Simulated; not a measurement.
# Electric field gradients in Na2CdH4S2O10

The cell is a COD entry, ions relaxed with PBE at fixed cell.

Space group P2_1/c (No. 14); a = 5.9080, b = 13.0330, c = 5.5670 Å, β = 106.03°.

```csv
site,Wyckoff,site symmetry,x,y,z
Na,4e,1,0.5839,0.1163,0.2655
Cd,2a,-1,0.0000,0.0000,0.0000
H7,4e,1,0.6777,0.1632,0.8252
H11,4e,1,0.9079,0.2124,0.0084
S,4e,1,0.2427,0.1188,0.5846
O19,4e,1,0.2504,0.0409,0.3865
O23,4e,1,0.2938,0.0625,0.8309
O27,4e,1,0.0089,0.1684,0.5268
O31,4e,1,0.8044,0.1506,0.9831
O35,4e,1,0.4359,0.1943,0.5968
```

One atom of each set is listed.

Computed with an electronic-structure code: DFT, r2SCAN, plane waves and PAW, scalar-relativistic, 500 eV cutoff, Γ-centred 4×2×4 k-points, Fermi–Dirac smearing 0.02 eV.

V_zz is the principal component of the electric field gradient with the largest magnitude, η = (V_xx − V_yy)/V_zz and C_Q = eQV_zz/h.

²³Na: I = 3/2, Q = 104.0 mb; ²H: I = 1, Q = 2.858 mb; ³³S: I = 3/2, Q = -69.40 mb; O-17: I = 5/2, Q = -25.58 mb. Nuclear quadrupole moments: year-2017 set (Pyykkö).

| site | atoms | first shell | V_zz (10²¹ V/m²) | η | C_Q (MHz) |
| --- | --- | --- | --- | --- | --- |
| Na | 4 | 8 O at 2.34–2.80 Å | -1.14 | 0.29 | -2.86 |
| Cd | 2 | 6 O at 2.27–2.34 Å | -5.22 | 0.21 | – |
| H7 | 4 | 1 O at 1.00 Å; also 1 O at 1.68 Å | 2.83 | 0.15 | 0.196 |
| H11 | 4 | 1 O at 1.00 Å; also 1 O at 1.66 Å | 2.89 | 0.14 | 0.200 |
| S | 4 | 4 O at 1.48–1.51 Å | -1.12 | 0.48 | 1.88 |
| O19 | 4 | 1 S at 1.51 Å; also 1 Cd at 2.31 Å, 2 Na at 2.46–2.80 Å | 14.61 | 0.11 | -9.04 |
| O23 | 4 | 1 S at 1.51 Å; also 1 Cd at 2.34 Å, 2 Na at 2.54–2.64 Å | 14.33 | 0.15 | -8.86 |
| O27 | 4 | 1 S at 1.48 Å; also 1 H at 1.66 Å, 1 Na at 2.62 Å | 14.15 | 0.11 | -8.75 |
| O31 | 4 | 2 H at 1.00 Å, 1 Cd at 2.27 Å, 1 Na at 2.34 Å | -12.12 | 0.74 | 7.50 |
| O35 | 4 | 1 S at 1.49 Å; also 1 H at 1.68 Å, 2 Na at 2.47–2.70 Å | 14.17 | 0.11 | -8.76 |

At O19, O23, O27 and O35 V_zz points along its bond to S (within 4°) in each case. At H7 and H11 V_zz points along its bond to O (within 2°) in each case. At Na V_zz points along its shortest bond, to O (within 8°).

Cd has no stable isotope with a ground-state quadrupole moment in the table, so no C_Q is given.

The largest force is 0.7 eV/Å, so the atoms aren't at the calculated equilibrium and relaxing them would move these values. Without spin–orbit coupling (the program notes it for Cd) the gradients can shift by some per cent, and by up to a factor of two, as the program warns. The lattice is static: at room temperature water may turn and average the couplings of its hydrogen. The entry's hydrogen positions were far off; the other atoms hardly move on relaxation.

The run took 78 s of wall time (5.1 min of CPU time) and 3.3 GiB at its peak, on 4 threads of Arm Neoverse V1 (aarch64; 8 cores open to the job, memory cap 8.0 GiB, no GPU), a shared host with a load of 0.8 a core.
